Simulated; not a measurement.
# CeS2 (fluorite): exact exchange against the cheap answer (a further series)

The task here is to estimate one member of a computed series from the others.

Program: an electronic-structure code. Level of theory: DFT at several levels, plane waves, PAW. These are calculated values, not measurements.

3 further runs of the same task are left out: 3 set aside as unsound or not needed.

### The starting structure

Symmetry: Fm-3m, No. 225, cubic system. Conventional cell: a = 6.568 Å, b = 6.568 Å, c = 6.568 Å, α = 90.00°, β = 90.00°, γ = 90.00°. Ce (site symmetry m-3m) is surrounded by 8 S at 2.84 Å. Around S (site symmetry -43m) lie 4 Ce at 2.84 Å.

As a file:

```
CELL_PARAMETERS angstrom
0.00000 3.28385 3.28385
3.28385 0.00000 3.28385
3.28385 3.28385 0.00000
ATOMIC_POSITIONS crystal
Ce 0.00000 0.00000 0.00000
S 0.25000 0.25000 0.25000
S 0.75000 0.75000 0.75000
```

This cell comes from an earlier session at PBE: 23.608 Å³/atom at -0.01 GPa, on a 6×6×6 mesh, gap on the mesh 0.93 eV.

The cell stays fixed from here on.

Levels to run, all on a 4×4×4 mesh: PBE0 form (fraction 0.2); ωPBEh; HSE06 form (fraction 0.15, screening 0.5 Å⁻¹). Hardware: 4 threads of Arm Neoverse N1, shared host.

An earlier series ran PBE on this mesh: volume 23.608 Å³/atom, pressure -0.02 GPa, mesh gap 0.85 eV.

Set-up of the first run:

File input.yaml:

```yaml
crystal:
  lattice:
    - [0.0, 3.283846691, 3.283846691]
    - [3.283846691, 0.0, 3.283846691]
    - [3.283846691, 3.283846691, 0.0]
  atoms:
    - { symbol: Ce, position: [0.0, 0.0, 0.0] }
    - { symbol: S, position: [0.25, 0.25, 0.25] }
    - { symbol: S, position: [0.75, 0.75, 0.75] }
basis:
  ecutwfc: 420
  ecutrho_ratio: 4
kpoints:
  mp_grid: { grid: [4, 4, 4] }
hamiltonian:
  xc: { exchange: pbe, correlation: pbe, exx: { coeff: 0.2 } }
scf:
  occupations: { method: gaussian, width: 0.05 }
  n_extra_bands: 16
output:
  forces: true
  stress: true
  eigenvalues: true
  populations: true
  hubbard: { sites: [{ species: Ce, l: f }] }
  dos: { projected: true, de: 0.02 }
```

Launch:

```
$ dft run input.yaml --threads 4 --pin off --max-ram 6144MiB --backend cpu --events-out ev --progress --plain --runs-dir out
```

Steps of the session up to this table: PBE0 form (fraction 0.2); ωPBEh; HSE06 form (fraction 0.15, screening 0.5 Å⁻¹).

One table of the session follows, with a row left open; its other results are not shown here.

It belongs to the step «The sweep». 

```
                                        level  gap on the mesh (eV)  pressure (GPa)
                         PBE (earlier series)                  0.85             0.0
                     PBE0 form (fraction 0.2)                  2.06            -2.2
                                        ωPBEh                  1.67            -1.9
HSE06 form (fraction 0.15, screening 0.5 Å⁻¹)                     ?               ?
```

Q: Estimate the row for HSE06 form (fraction 0.15, screening 0.5 Å⁻¹) from the others.

The run gave: gap on the mesh (eV): 1.09; pressure (GPa): -1.2. In the column «gap on the mesh (eV)» it lies between PBE (earlier series) (0.85) and ωPBEh (1.67).

Against 0.85 eV at PBE, the runs with exact exchange give 1.09 (HSE06 form (fraction 0.15, screening 0.5 Å⁻¹)) to 2.06 eV (PBE0 form (fraction 0.2)). Gaps are over this coarse mesh alone, and total energies of different levels can't be compared. The program warned that the SCF threshold is loose for the stress of this hybrid run.

Caveats from the session: Warnings in the runs' records: stress scf threshold loose, stress exchange threshold loose.

Run times: 5 timed runs behind this (inputs of 3 atoms) took 1.2 to 19 s of wall time each (median 16 s), on 4 threads of Arm Neoverse N1. Of these: PBE single point (2 runs), 1.2 s each; wPBEh single point, 19 s. This isn't a like-for-like benchmark. The machines were shared, so the times are rough. The program was a development build.
